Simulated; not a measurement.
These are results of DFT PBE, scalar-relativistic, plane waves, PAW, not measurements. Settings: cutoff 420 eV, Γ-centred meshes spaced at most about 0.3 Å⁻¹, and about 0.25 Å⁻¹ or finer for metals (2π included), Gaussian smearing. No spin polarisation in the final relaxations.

All energies are static (0 K, no zero-point motion).

Compare these two cells of ZnSbO2, each relaxed at this level.

A.

```yaml
crystal:
  lattice:
    - [3.24349, 0.00000, 0.00000]
    - [-1.62174, 2.80894, 0.00000]
    - [0.00000, 0.00000, 6.48697]
  atoms:
    - { symbol: Zn, position: [0.00000, 0.00000, 0.99349] }
    - { symbol: Sb, position: [0.66667, 0.33333, 0.46810] }
    - { symbol: O, position: [0.66667, 0.33333, 0.09399] }
    - { symbol: O, position: [0.00000, 0.00000, 0.68602] }
```

B.

```yaml
crystal:
  lattice:
    - [3.20557, 0.00000, 0.00000]
    - [-1.60279, 2.77611, 0.00000]
    - [0.00000, 0.00000, 12.58208]
  atoms:
    - { symbol: Zn, position: [0.00000, 0.00000, 0.00000] }
    - { symbol: Zn, position: [0.00000, 0.00000, 0.50000] }
    - { symbol: Sb, position: [0.33333, 0.66667, 0.25000] }
    - { symbol: Sb, position: [0.66667, 0.33333, 0.75000] }
    - { symbol: O, position: [0.33333, 0.66667, 0.08542] }
    - { symbol: O, position: [0.66667, 0.33333, 0.58542] }
    - { symbol: O, position: [0.33333, 0.66667, 0.41458] }
    - { symbol: O, position: [0.66667, 0.33333, 0.91458] }
```

Question: Which would you expect to be lower, and how large is the difference?

Answer: B is lower, by 19 meV/atom. A has space group P3m1 (No. 156), 14.8 Å³/atom and no gap on its mesh; B has space group P6_3/mmc (No. 194), 14.0 Å³/atom and no gap. Counting O atoms around Sb and Zn (those within 1.25 times the shortest such distance or 1.15 times the sum of covalent radii), A has Zn 4, Sb 4 and B has Zn 6, Sb 2. The denser one is the lower, and pressure would at first widen the difference. In A, Zn is surrounded by 4 O at 1.98–1.99 Å; around Sb lie 4 O at 2.35–2.43 Å; O on its first site has 3 Zn at 1.98 Å and 1 Sb at 2.43 Å; 1 more site not described. In B, Zn has 6 O at 2.14 Å; Sb is surrounded by 2 O at 2.07 Å; O is surrounded by 1 Sb at 2.07 Å and 3 Zn at 2.14 Å. Both come from invented guesses. A third cell relaxed alike, in P1, lies 48 meV/atom below the lower of the two.

Spin–orbit coupling, which can matter for Sb, is left out. In P3m1 an odd number of electrons in the primitive cell allows no gap without spin; a larger cell or a magnetic state could open one. Cells relaxed within their symmetry can be saddle points.

Cost: 3 of the runs behind this (PBE cell relaxation; inputs of 4 to 8 atoms) needed 73 s to 17 min of wall time each, on one thread of Intel Xeon at 2.7 GHz. Launch command: `dft run input.yaml --threads 1 --pin off --max-ram 2560MiB --backend cpu --events-out ev --progress --plain --runs-dir out`. The hosts were shared, so the times are rough. The program was a development build.
